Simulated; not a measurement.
**Ca started on a Ti site and Ti started on a Ca site in perovskite CaTiO3, 40 atoms, charge 0**

Aim: let the atoms about the defect relax, then read the frontier levels by PBEsol, HSE06 and r²SCAN.

All numbers are computed with an electronic-structure code (PAW, plane waves).

### Step 1. The starting cell

40 atoms (8 Ti, 8 Ca, 24 O); a = 7.683 Å, b = 7.683 Å, c = 7.683 Å, α = 90.00°, β = 90.00°, γ = 90.00°. All atoms were shaken off their sites by about 0.02 Å along each axis. Defect site 1: (0.250, 0.250, 0.250). Defect site 2: (0.000, 0.000, 0.000).

Plan of the steps: (2) PBEsol relaxation at the single k point (¼, ¼, ¼), on 8 threads of Intel Xeon 6975P-C; (3) HSE06 single point at the single k point (¼, ¼, ¼), on 8 threads of Intel Xeon 6975P-C; (4) r²SCAN single point at the single k point (¼, ¼, ¼), on 8 threads of Intel Xeon 6975P-C.

### Step 2. PBEsol relaxation in the fixed cell

Input file in.yaml:

```yaml
crystal:
  lattice:
    - [7.682614, 0.000000, 0.000000]
    - [0.000000, 7.682614, 0.000000]
    - [0.000000, 0.000000, 7.682614]
  atoms:
    - { symbol: Ti, position: [0.999643, 0.999875, 0.998361] }
    - { symbol: Ti, position: [0.247859, 0.246844, 0.746320] }
    - { symbol: Ti, position: [0.250512, 0.750936, 0.247881] }
    - { symbol: Ti, position: [0.252010, 0.750651, 0.750194] }
    - { symbol: Ti, position: [0.747988, 0.247538, 0.249127] }
    - { symbol: Ti, position: [0.750808, 0.248776, 0.747254] }
    - { symbol: Ti, position: [0.750340, 0.752179, 0.248890] }
    - { symbol: Ti, position: [0.751264, 0.748436, 0.755264] }
    - { symbol: Ca, position: [0.999614, 0.998529, 0.500093] }
    - { symbol: Ca, position: [0.005165, 0.500706, 0.001334] }
    - { symbol: Ca, position: [0.995924, 0.499574, 0.498430] }
    - { symbol: Ca, position: [0.501712, 0.002460, 0.998529] }
    - { symbol: Ca, position: [0.500775, 0.000201, 0.497232] }
    - { symbol: Ca, position: [0.498663, 0.498328, 0.001260] }
    - { symbol: Ca, position: [0.495526, 0.506112, 0.496276] }
    - { symbol: Ca, position: [0.250635, 0.249027, 0.254126] }
    - { symbol: O, position: [0.249536, 0.247236, 0.998343] }
    - { symbol: O, position: [0.247531, 0.254348, 0.496387] }
    - { symbol: O, position: [0.249540, 0.745330, 0.999379] }
    - { symbol: O, position: [0.246890, 0.745198, 0.498479] }
    - { symbol: O, position: [0.747409, 0.249559, 0.999331] }
    - { symbol: O, position: [0.749491, 0.252372, 0.495922] }
    - { symbol: O, position: [0.746394, 0.747723, 0.999235] }
    - { symbol: O, position: [0.746958, 0.753081, 0.496764] }
    - { symbol: O, position: [0.991813, 0.250852, 0.249542] }
    - { symbol: O, position: [0.999454, 0.249674, 0.752284] }
    - { symbol: O, position: [0.997013, 0.749688, 0.254198] }
    - { symbol: O, position: [0.999703, 0.748532, 0.748838] }
    - { symbol: O, position: [0.500038, 0.250243, 0.255606] }
    - { symbol: O, position: [0.502300, 0.249473, 0.753572] }
    - { symbol: O, position: [0.497491, 0.752190, 0.252547] }
    - { symbol: O, position: [0.499321, 0.750536, 0.748904] }
    - { symbol: O, position: [0.250247, 0.003389, 0.244474] }
    - { symbol: O, position: [0.249286, 0.000165, 0.750340] }
    - { symbol: O, position: [0.250076, 0.500719, 0.249231] }
    - { symbol: O, position: [0.248508, 0.499888, 0.748866] }
    - { symbol: O, position: [0.751091, 0.000894, 0.251730] }
    - { symbol: O, position: [0.751808, 0.002287, 0.749978] }
    - { symbol: O, position: [0.750506, 0.499556, 0.252455] }
    - { symbol: O, position: [0.747846, 0.499609, 0.749649] }
  symmetry: { detect: false }
kpoints:
  mp_grid: { grid: [1, 1, 1], shift: [0.25, 0.25, 0.25] }
hamiltonian:
  xc: pbesol
scf:
  occupations: { method: fermi_dirac, width: 0.01 }
relax:
  f_tol: 0.03
  max_steps: 80
  escape_saddle: false
  adjacent_minimum: "off"
output:
  forces: true
  eigenvalues: true
  populations: true
```

The run is started by

```console
> dft run in.yaml --threads 8 --pin off --max-ram 13300MiB --runs-dir r --events-out ev --progress --plain
```

After this run come: HSE06 single point; Single point with r²SCAN.

Before running it: what results should come out? Wanted: for each run, top filled to lowest empty.

**Answer**, as computed:

```
             level                   time  top filled to lowest empty (eV)
PBEsol, relaxation   32 s (8 CPU threads)                             2.90
             HSE06   37 s (8 CPU threads)                             4.52
            r²SCAN  7.8 s (8 CPU threads)                             3.28
```

| quantity | value |
| --- | --- |
| relaxation | 17 recorded steps, 13.27 eV gained |
| largest shift | 1.03 Å (O33) |

**In words.** Relaxation gains 13.27 eV, with shifts up to 1.03 Å (O33). At the same k points, PBEsol gives a spacing 1.62 eV smaller and r²SCAN gives a spacing 1.24 eV smaller than the 4.52 eV of HSE06. In a defect cell this spacing can involve defect levels, so it need not be the gap. The price of HSE06 is about 4.7 times the time of r²SCAN here.
